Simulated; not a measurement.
YSi$_{2}$: reading a single point

```
Si Y
1.0
     0.00000    3.84342    3.84342
     3.84342    0.00000    3.84342
     3.84342    3.84342    0.00000
Si Y
4 2
Direct
  0.62500 0.62500 0.62500
  0.12500 0.62500 0.62500
  0.62500 0.62500 0.12500
  0.62500 0.12500 0.62500
  0.00000 0.00000 0.00000
  0.25000 0.25000 0.25000
```

Method: PBE, no spin polarisation; PAW, plane waves to 420 eV, 8×8×8 Γ-centred mesh, fermi-dirac occupations (width 0.0187 eV), atoms fixed.

Q: Is it stable against the elements?

A: -0.30 eV an atom against the elements' usual phases (free molecules for gases, crystals otherwise, with no correction for O₂ or N₂), so it is bound against them; other compounds may still compete. Relaxing would lower it.

Q: What does the stress say?

A: The pressure is -4.2 GPa (compression positive), so with the atoms held at these fractions the cell would first shrink.

Q: Which element gives electrons and which takes them?

A: Bader charges in e: Y +1.36, Si -0.68. In the mean Y gives up most and Si takes most.

Q: What happens at the Fermi level?

A: It is a metal, with about 4.3 states/eV a cell as the mean within 0.25 eV of the Fermi level, mostly Y d (53 %) and Si p (26 %).

Origin: a known structure type with other elements, at an estimated volume, so it need not be a known compound.

Run time: the run behind this (6 atoms in its input) took 32 s (wall time) on one thread (processor not recorded). The program was a development build.
